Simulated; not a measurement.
# HgI2: how the settings move a single-point run

Question: which choices in the input matter for HgI2? The cell is built on a prototype (fluorite) and needn't be the phase found in nature.

Program: an electronic-structure code. Level of theory: reference: DFT, PBEsol, plane waves, PAW. These are calculated values, not measurements.

2 further runs of the same task are left out: 2 that didn't finish.

### 1 The structure to begin with

It takes space group Fm-3m (No. 225, cubic). The conventional cell has a = 7.679 Å, b = 7.679 Å, c = 7.679 Å, α = 90.00°, β = 90.00°, γ = 90.00°. Hg (site symmetry m-3m) has 8 I at 3.32 Å as nearest neighbours. I (site symmetry -43m) has 4 Hg at 3.32 Å as nearest neighbours.

As a file:

```
CELL_PARAMETERS angstrom
0.00000 3.83937 3.83937
3.83937 0.00000 3.83937
3.83937 3.83937 0.00000
ATOMIC_POSITIONS crystal
Hg 0.00000 0.00000 0.00000
I 0.25000 0.25000 0.25000
I 0.75000 0.75000 0.75000
```

### 2 The reference run

input.yaml

```yaml
crystal:
  lattice:
    - [0.0, 3.8393698073, 3.8393698073]
    - [3.8393698073, 0.0, 3.8393698073]
    - [3.8393698073, 3.8393698073, 0.0]
  atoms:
    - { symbol: Hg, position: [0.0, 0.0, 0.0] }
    - { symbol: I, position: [0.25, 0.25, 0.25] }
    - { symbol: I, position: [0.75, 0.75, 0.75] }
kpoints:
  mp_grid: { grid: [4, 4, 4] }
hamiltonian:
  xc: pbesol
scf:
  occupations: { method: fermi_dirac, width: 0.02 }
  n_extra_bands: 4
output:
  forces: true
  stress: true
  eigenvalues: true
```

The run is started by

```
$ dft run input.yaml --threads 4 --pin off --max-ram 3686MiB --backend cpu --events-out ev --progress --plain --runs-dir out
```

### 3 The same system, input altered

Changes to input.yaml since step 2:

```diff
@@ -16,2 +16,3 @@
   n_extra_bands: 4
+  max_iter: 97
 output:
@@ -20 +21,4 @@
   eigenvalues: true
+magnetization:
+  spin_polarized: true
+  initial_magnetization: 6.0
```

### 5 Changing settings: dispersion d3bj

Changes to input.yaml since step 2:

```diff
@@ -13,2 +13,3 @@
   xc: pbesol
+  dispersion: d3bj
 scf:
```

### 6 Variant: occupations.method gaussian, occupations.width 0.001

Changes to input.yaml since step 2:

```diff
@@ -14,3 +14,3 @@
 scf:
-  occupations: { method: fermi_dirac, width: 0.02 }
+  occupations: { method: gaussian, width: 0.001 }
   n_extra_bands: 4
```

### 7 Variant: ecutwfc 300

Changes to input.yaml since step 2:

```diff
@@ -20 +20,3 @@
   eigenvalues: true
+basis:
+  ecutwfc: 300
```

### 8 Changed: preconditioner none

Changes to input.yaml since step 2:

```diff
@@ -16,2 +16,3 @@
   n_extra_bands: 4
+  mixing: { preconditioner: none }
 output:
```

### 9 Variant: occupations.method cold, occupations.width 0.5

Changes to input.yaml since step 2:

```diff
@@ -14,3 +14,3 @@
 scf:
-  occupations: { method: fermi_dirac, width: 0.02 }
+  occupations: { method: cold, width: 0.5 }
   n_extra_bands: 4
```

(Steps that only read results are left out.)

Q: Predict the outcome of this session. Wanted: for each run, ending; energy change; pressure; gap; force.

As calculated:

| run | ending | energy change | pressure (GPa) | gap (eV) | force (eV/Å) | cycles | time |
| --- | --- | --- | --- | --- | --- | --- | --- |
| reference | converged | 0 | -1.7 | 0.00 | 0.00 | 7 | 1.6 s |
| 1: spin_polarized true, initial_magnetization 6.0 | converged | 0.0 meV/atom | -1.7 | 0.00 | 0.00 | 16 | 3.6 s |
| 2: dispersion d3bj | converged | -298.3 meV/atom (offset of the dispersion model) | -3.1 | 0.00 | 0.00 | 7 | 1.6 s |
| 3: occupations.method gaussian, occupations.width 0.001 | converged | +0.1 meV/atom (σ→0) | -1.7 | 0.00 | 0.00 | 11 | 1.9 s |
| 4: ecutwfc 300 | converged | +86.9 meV/atom | -1.7 | 0.00 | 0.00 | 7 | 1.1 s |
| 5: preconditioner none | converged | 0.0 meV/atom | -1.7 | 0.00 | 0.00 | 6 | 1.4 s |
| 6: occupations.method cold, occupations.width 0.5 | converged | +5.7 meV/atom (σ→0) | -1.8 | 0.00 | 0.00 | 6 | 1.3 s |

Residual by cycle in the longest SCF loop of each run; runs are numbered as in the table. The quantity is the density residual dr2, in eV.

```
cycle  reference    run 1    run 2    run 3    run 4    run 5    run 6
    1    0.00697     5.26  0.00697  0.00467   0.0156  0.00697  0.00808
    2     0.0012    0.184   0.0012  0.00159  0.00638  0.00305   9.2e-4
    4     8.2e-5    0.103   8.2e-5   9.2e-4   7.7e-5   1.1e-5   1.9e-5
    5     1.1e-5   0.0712   1.1e-5   7.8e-4   1.1e-5   4.1e-7   8.2e-7
    6     6.2e-7  0.00495   6.2e-7   5.2e-4   1.1e-7   2.9e-8   6.1e-9
    8          -  0.00294        -   2.0e-5        -        -        -
    9          -  0.00114        -   3.1e-6        -        -        -
   11          -   2.6e-4        -   1.2e-8        -        -        -
   12          -   2.2e-5        -        -        -        -        -
   13          -   2.3e-6        -        -        -        -        -
   15          -   5.4e-9        -        -        -        -        -
   16          -  4.6e-10        -        -        -        -        -
```

Run 4 ran under the cutoff that the potentials recommend, as the log warns, so basis error is mixed into its values. Of the variants the dearest is «spin_polarized true, initial_magnetization 6.0» (3.6 s), the cheapest «ecutwfc 300» (1.1 s), on a shared host.

Time and hardware: 7 timed runs behind this (inputs of 3 atoms) needed 1.1 to 3.6 s of wall time each (median 1.6 s), on 4 threads of Arm Neoverse N1. Of these: PBEsol single point, 1.6 s. The machines were shared, so the times are rough. The program was a development build.
